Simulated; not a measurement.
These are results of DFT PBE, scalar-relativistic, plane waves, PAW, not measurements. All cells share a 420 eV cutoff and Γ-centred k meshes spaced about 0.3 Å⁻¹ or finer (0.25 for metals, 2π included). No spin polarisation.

Relaxed structures of Ta3GeMo, with energies over the first row. Coordination counts Mo or Ta atoms around Ge (for each partner element, those within 1.25 times its shortest distance or 1.15 times the sum of covalent radii, where it is the nearest in units of that sum or under 1.3).

```tsv
#	form	sites	V (Å³/atom)	coordination	ΔE (meV/atom)
1	P4/mmm	Ta 1d, 2h, 1a, 2h; Ge 2g; Mo 2g	17.0	Ge 10	0
2	Cmmm	Ta 4h, 4j, 4e; Ge 4g; Mo 4i	17.6	Ge 8	231
```

A further structure, relaxed alike:

Space group R3m:H (No. 160). a = 4.616 Å, b = 4.616 Å, c = 13.943 Å, α = 90.00°, β = 90.00°, γ = 120.00°
```csv
atom,site,symmetry,x,y,z
Ta,3a,3m,0.6667,0.3333,0.1328
Ta,3a,3m,0.3333,0.6667,0.0634
Ta,3a,3m,0.3333,0.6667,0.2635
Ge,3a,3m,0.0000,0.0000,0.0039
Mo,3a,3m,0.0000,0.0000,0.2029
```

Problem. Place it among the others.

Solution. It falls between rows 1 and 2, 157 meV/atom above row 1, with space group R3m (No. 160) and 17.2 Å³/atom. Counting Mo or Ta atoms around Ge, this cell has Ge 14 and row 1 has Ge 10. Ta on its first site is surrounded by 4 Ta at 2.83–2.84 Å, 3 Mo at 2.84 Å, 1 Ge at 2.85 Å, 3 Ge at 3.21 Å and 3 Ta at 3.23 Å; Ta on its second site is surrounded by 1 Mo at 2.70 Å, 4 Ta at 2.79–2.84 Å, 3 Ge at 2.79 Å, 3 Ta at 3.25 Å and 3 Mo at 3.30 Å; Ge is surrounded by 1 Mo at 2.77 Å, 7 Ta at 2.79–2.86 Å, 3 Ta at 3.21 Å and 3 Mo at 3.26 Å; Mo has 7 Ta at 2.70–2.84 Å, 1 Ge at 2.77 Å, 3 Ge at 3.26 Å and 3 Ta at 3.30 Å; 1 more site not described.

Spin–orbit coupling, which can matter for Ta, is left out. Trial moments fell under 0.15 μB along the way in P4/mmm, R3m and Cmmm; another start might hold them. With atoms moved at random, row 1 came back. Row 2 and the further cell had no clear such test and can be saddle points.

Wall-clock times, where recorded: PBE single point (3 runs, 5 to 10 atoms), 30 to 91 s each on one thread; PBE cell relaxation (3 runs, 5 to 10 atoms), 2.7 to 8.2 min each on one thread; PBE phonon run, 28 min on 3 threads. They ran on Intel Xeon at 2.7 GHz. Launch command of the longest: `dft run input.yaml --threads 3 --pin off --max-ram 7680MiB --backend cpu --events-out ev --progress --plain --runs-dir out`. The times give a sense of scale, and aren't a controlled comparison. The hosts were shared with other jobs. The program was a development build.
